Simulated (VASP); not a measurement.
# LaSb in VASP: one cell, several levels of theory

LaSb (zincblende), under +3.1 % strain along x alone is computed at one geometry. Runs: PBE, r2SCAN. The results are then set beside those of the unnamed code for the same cell. This is a trial cell built on a prototype, not taken from a measured structure, and it needn't be the compound's ground state.

Program: VASP 6.6.1. PAW datasets, plane waves. Computed, not measured; no magnetism was allowed, and the structure may never have been made.

## Step 1: Starting point

The cell comes from an earlier relaxation with r2SCAN in another program, then strained, with the atoms relaxed again.

Space group I-4m2 (No. 119), tetragonal; a = 5.143 Å, c = 7.502 Å in the conventional setting, 49.61 Å³ an atom. La has 4 Sb at 3.18 Å; Sb has 4 La at 3.18 Å.

Coordinates:

```cif
data_structure
_symmetry_space_group_name_H-M 'I-4m2'
_symmetry_Int_Tables_number 119
_cell_length_a 5.1435
_cell_length_b 5.1435
_cell_length_c 7.5016
_cell_angle_alpha 90.000
_cell_angle_beta 90.000
_cell_angle_gamma 90.000
_cell_volume 198.46
loop_
_atom_site_label
_atom_site_type_symbol
_atom_site_symmetry_multiplicity
_atom_site_Wyckoff_symbol
_atom_site_fract_x
_atom_site_fract_y
_atom_site_fract_z
_atom_site_occupancy
La1 La 2 a 0.00000 0.00000 0.00000 1
Sb1 Sb 2 d 0.50000 0.00000 0.25000 1
```

## Step 2: Single point with PBE

INCAR reads:

```
ENCUT = 520.000000
SIGMA = 0.020000
EDIFF = 1.00e-07
GGA = PE
PREC = Accurate
IBRION = -1
ISIF = 2
ISMEAR = -1
NBANDS = 15
NELM = 120
NSW = 0
LASPH = .TRUE.
LCHARG = .FALSE.
LWAVE = .FALSE.
LREAL = .FALSE.
```

KPOINTS reads:

```
KPOINTS created by Atomic Simulation Environment
0
Gamma
6 6 6
0 0 0
```

KPOINTS_OPT reads:

```
special points
6
Reciprocal
0.0000000000 0.0000000000 0.0000000000 1
-0.5000000000 -0.5000000000 0.0000000000 1
-0.3750000000 -0.3750000000 0.2500000000 1
-0.3750000000 0.0000000000 0.3750000000 1
0.0000000000 0.0000000000 0.5000000000 1
-0.5000000000 -0.2500000000 0.2500000000 1
```

POSCAR reads:

```
La Sb
 1.0000000000000000
     0.0000000000000000    3.6369724309000002    3.6369724309000002
     3.7508096679000000    0.0000000000000000    3.6369724309000002
     3.7508096679000000    3.6369724309000002    0.0000000000000000
 La  Sb
   1   1
Cartesian
  0.0000000000000000  0.0000000000000000  0.0000000000000000
  1.8754048339500000  1.8184862154500001  1.8184862154500001
```

Potentials: the recommended PBE PAW datasets, 16 valence electrons in the neutral cell.

The run is started by

```sh
> mpirun -np 1 vasp_std
```

## Step 3: Single point with r2SCAN

INCAR reads:

```
ENCUT = 520.000000
SIGMA = 0.010000
EDIFF = 1.00e-07
ALGO = Normal
METAGGA = R2SCAN
PREC = Accurate
IBRION = -1
ISIF = 2
ISMEAR = 0
NBANDS = 15
NELM = 120
NSW = 0
LASPH = .TRUE.
LCHARG = .FALSE.
LWAVE = .FALSE.
LREAL = .FALSE.
```

KPOINTS is that of step 2.

KPOINTS_OPT is that of step 2.

POSCAR is that of step 2.

What does the calculation give? Wanted: for each run, gap; pressure; the unnamed code: gap; the unnamed code: pressure.

The runs gave:

```
 level  gap (eV)  pressure (GPa)  unnamed: gap (eV)  unnamed: pressure (GPa)
   PBE      1.29           -0.88              1.30                   -0.86
r2SCAN      1.52           -1.01              1.53                   -1.00
```

**Reading.** The gap spans 1.29 eV (PBE) to 1.52 eV (r2SCAN). Spin-orbit coupling is left out, though the cell holds La (Z = 57); in an element this heavy it can shift bands and gaps by tenths of an eV. The two programs agree on the gap within 0.02 eV, far less than the spread between functionals. Datasets and cutoffs are each program's own. VASP's cell holds 16 valence electrons and the unnamed code's 26.

Wall time of the runs with 2 atoms in the input: PBE single point, 99 s; r2SCAN single point, 3.9 min. They ran on one MPI rank of Intel Xeon Platinum 8488C. The times give a sense of scale, and aren't a controlled comparison. The hosts were shared, so the times are rough.
